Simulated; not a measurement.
input.yaml

```yaml
crystal:
  lattice:
    - [-1.7476005304, 1.7476005304, 1.7476005304]
    - [1.7476005304, -1.7476005304, 1.7476005304]
    - [1.7476005304, 1.7476005304, -1.7476005304]
  atoms:
    - { symbol: Cd, position: [0.0, 0.0, 0.0] }
hamiltonian:
  xc: pbesol
  pseudopotentials:
    kind: paw
    paw:
      Cd: "pseudopotentials/Cd.paw"
basis:
  ecutwfc: 420
  fft_grid_basis: typed
kpoints:
  mp_grid: { grid: [14, 14, 14], shift: [0, 0, 0] }
magnetization:
  spin_polarized: false
scf:
  occupations: { method: fermi_dirac, width: 0.1 }
  lower_state_search: "off"
output:
  stress: true
```

Output

```
Warning: the record states the generating functional pbe (its physics header spells it `PBE`), which answers neither for hamiltonian.xc's functional nor for the pbesol family's — results may be inconsistent (PPs are generated against a specific XC)
Engine: dft, aarch64-unknown-linux-gnu
Pseudopotentials: kind: paw
Pseudopotential: Cd, paw, valence charge 20, recommended cutoff 420 eV (normal) 
Functional definition: PBEsol
  exchange = pbesol_x
  correlation = pbesol_c
Crystal: 1 atoms, lattice volume = 21.349 Å³
Basis set: ecut = 420 eV, 429 PW (Γ)
Bands: 14, of which v1, the nominal top of the filled ones, is band 10 counted from 1 (9 counted from 0)
Symmetry: 48 space group operations
Space group: Im-3m (ITA 229), of the structure as read, at distance tolerance 2.8e-5 Å
k-points: 104 of 2744
Non-local potential: Cd, projectors of the file, l = 0: 3, l = 1: 2, l = 2: 2, l = 3: 1
PAW form: soft (Blöchl's): semilocal exchange-correlation on the pseudo side does not see the compensation charge
PAW frozen core: Cd, regenerated for the run's functional, and the local potential with it (the file was generated under x = pbe(κ = 0.804, μ = 0.2195149727645171), c = pbe(β = 0.06672455060314922))
PAW one-centre angular grid: Cd, 590 points (default); XC on 64 Gauss nodes
Initial density: superposition of atomic densities (neutral atoms: chi_scale 0, normalization atom), corrected by the library's trained network
Initial wavefunctions: pseudopotential atomic-orbital guess
Functional: x = pbesol(κ = 0.804, μ = 0.12345679012345678), c = pbesol(β = 0.046)
SCF iter   1: F=—  HF=-8183.991297 eV  |F-HF|=—  |Δ(HF+E_count)|=         —  Δρ=5.55e-3  dr2=5.34e-3  ethr=1.77e-3  ⟨swp⟩=5.0  Hψ=7285  notcnv=0
SCF iter   2: F=—  HF=-8183.989715 eV  |F-HF|=—  |Δ(HF+E_count)|=   1.58e-3  Δρ=1.60e-3  dr2=5.27e-4  ethr=2.67e-5  ⟨swp⟩=2.2  Hψ=3087  notcnv=0
SCF iter   3: F=—  HF=-8183.989545 eV  |F-HF|=—  |Δ(HF+E_count)|=   1.70e-4  Δρ=5.20e-4  dr2=3.56e-5  ethr=2.63e-6  ⟨swp⟩=2.0  Hψ=1935  notcnv=0
SCF iter   4: F=—  HF=-8183.989540 eV  |F-HF|=—  |Δ(HF+E_count)|=   4.84e-6  Δρ=7.95e-5  dr2=7.09e-7  ethr=1.78e-7  ⟨swp⟩=2.7  Hψ=2462  notcnv=0
iter 5 did not close the SCF: its close was put off for the readings that it lacked (scf_convergence_deferred on its scf_iter line)
SCF iter   5: F=-8183.989540 eV  HF=-8183.989540 eV  |F-HF|=7.44e-9  |Δ(HF+E_count)|=   2.07e-8  Δρ=1.38e-5  dr2=3.97e-8  ethr=3.54e-9  ⟨swp⟩=2.0  Hψ=2396  notcnv=0
SCF iter   6: F=-8183.989540 eV  HF=-8183.989540 eV  |F-HF|=2.87e-10  |Δ(HF+E_count)|=   1.24e-9  Δρ=2.40e-6  dr2=7.09e-10  ethr=1.98e-10  ⟨swp⟩=2.0  Hψ=4390  notcnv=0
SCF 1 converged in 6 iterations: F = -8183.989540 eV  dr2 = 7.09e-10
SCF converged after 6 iterations
Free energy (F): -8183.989540 eV
Harris-Foulkes:  -8183.989540 eV  (|F-HF|=2.87e-10)
Internal energy: -8183.975820 eV  (E = F + TS)
E sigma→0 (E₀):  -8183.982680 eV
Entropy (-TS):   -0.013720 eV (-13.720 meV/atom)
Fermi energy:    14.743394 eV
--- Per-component energies (eV) ---
  E_band       = -391.738097
  E_kinetic    = 505.036427
  E_local      = -2902.329470  (includes V_loc(G=0)·N_el)
  E_nonlocal   = 35.258796
  E_hartree    = 1364.918303
  E_xc         = -175.877079
  E_vxc        = -221.599250  (∫ρ·V_xc dr)
  E_paw        = -4012.717787  (= ΣΔE_a)
  E_vpaw       = -537.941943  (= ΣTr[D̂ρ^β])
  E_aug_tail   = 0.000012  (compensation charges beyond the density's cutoff)
  E_ewald      = -2998.606980
  E_core_change = 0.341960  (= ΣΔE_core)
  E_smearing   = -0.013720  (= −TS)
  E_closure    = -0.000000  (closes the sum)
  Σ components = -8183.989540   (vs F -8183.989540, Δ=0.00e0)
--- Stress (GPa, compression-positive) ---
       -0.056285       0.000000       0.000000
        0.000000      -0.056285      -0.000000
        0.000000      -0.000000      -0.056285
  P = ⅓ Tr σ = -0.0563 GPa (-0.563 kbar)
```

Cost: the PBEsol equation of state behind this needed 0.81 s of wall time on 2 threads of Arm Neoverse V2. The host was shared, and the program was a development build.
